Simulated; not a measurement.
**TlBiTe2: properties at the relaxed cell**

An exercise on one series of results from a longer session: the logs are not shown, and one member is left open.

The COD entry's cell or inner coordinates are ideal or old and differ from later refinements, so a difference from it is no clean test against experiment.

Program: an electronic-structure code. Level of theory: DFT PBE, scalar-relativistic, plane waves, PAW. These are calculated values, not measurements.

2 further runs of the same task are left out: 2 set aside as unsound or not needed.

**The starting structure**

Symmetry: R-3m, No. 166, trigonal system. The conventional cell has a = 4.584 Å, b = 4.584 Å, c = 23.949 Å, α = 90.00°, β = 90.00°, γ = 120.00°. Tl (site symmetry -3m) has 6 Te at 3.45 Å as nearest neighbours. Around Bi (site symmetry -3m) lie 6 Te at 3.19 Å. Around Te (site symmetry 3m) lie 3 Bi at 3.19 Å and 3 Tl at 3.45 Å.

As a file:

```cif
data_structure
_symmetry_space_group_name_H-M 'R-3m:H'
_symmetry_Int_Tables_number 166
_cell_length_a 4.5841
_cell_length_b 4.5841
_cell_length_c 23.9492
_cell_angle_alpha 90.000
_cell_angle_beta 90.000
_cell_angle_gamma 120.000
_cell_volume 435.84
loop_
_atom_site_label
_atom_site_type_symbol
_atom_site_symmetry_multiplicity
_atom_site_Wyckoff_symbol
_atom_site_fract_x
_atom_site_fract_y
_atom_site_fract_z
_atom_site_occupancy
Tl1 Tl 3 a 0.00000 0.00000 0.00000 1
Bi1 Bi 3 b 0.66667 0.33333 0.83333 1
Te1 Te 6 c 0.00000 0.00000 0.75933 1
```

This cell was relaxed beforehand with the same method: volume 36.32 Å³/atom, gap on the mesh 0.43 eV.

Set-up of the first run:

File input.yaml:

```yaml
crystal:
  lattice:
    - [2.2920420255, 1.3233110805, 7.9830828274]
    - [-2.2920420255, 1.3233110805, 7.9830828274]
    - [0.0, -2.6466221609, 7.9830828274]
  atoms:
    - { symbol: Tl, position: [0.0, 0.0, 0.0] }
    - { symbol: Bi, position: [0.5, 0.5, 0.5] }
    - { symbol: Te, position: [0.7593345092, 0.7593345092, 0.7593345092] }
    - { symbol: Te, position: [0.2406654908, 0.2406654908, 0.2406654908] }
basis:
  ecutwfc: 420
kpoints:
  mp_grid: { grid: [9, 9, 9] }
hamiltonian:
  xc: pbesol
scf:
  occupations: { method: gaussian, width: 0.02 }
output:
  forces: true
  stress: true
  eigenvalues: true
relax:
  adjacent_minimum: "off"
  f_tol: 0.005
  max_steps: 50
  cell: { stress_tol: 0.05 }
```

Command:

```
$ dft run input.yaml --threads 2 --pin off --max-ram 5120MiB --backend cpu --events-out ev --progress --plain --runs-dir out
```

Among the steps run: The cell under PBEsol; The cell under PBE+D3(BJ); Relaxing with LDA.

One table of the session follows, with a row left open; its other results are not shown here.

```
functional  a (Å)  b (Å)  c (Å)  volume (Å³/atom)  gap on the mesh (eV)
       PBE  8.410  8.410  8.410             36.32                  0.43
    PBEsol  8.126  8.126  8.126             33.75                  0.20
PBE+D3(BJ)      ?      ?      ?                 ?                     ?
       LDA  7.979  7.979  7.979             32.58                  0.11
```

**Question.** Estimate the row for PBE+D3(BJ).

As computed: a (Å): 8.211; b (Å): 8.211; c (Å): 8.211; volume (Å³/atom): 34.26; gap on the mesh (eV): 0.33. In the column «a (Å)» it lies between PBEsol (8.126) and PBE (8.410).

The volumes rise in the order LDA, PBEsol, PBE+D3(BJ), PBE, over 11.5 %. PBE+D3(BJ) comes nearest to the reported cell (+0.2 %). Spin-orbit coupling is left out, which matters for the bands of Bi, Te, Tl. Near these geometries the D3 coefficients change with coordination, as the log warns; steps in energy, slope or pressure can stem from that.

Caveats from the session: Warnings in the runs' records: relaxed geometry near dispersion switch, dispersion switch in reach.

Wall-clock times with 4 atoms in the input, where recorded: PBE+D3(BJ) cell relaxation, 85 s; LDA cell relaxation, 92 s; PBEsol cell relaxation, 93 s. They ran on 2 threads of Arm Neoverse V1. This isn't a like-for-like benchmark. The hosts were shared with other jobs. The program was a development build.
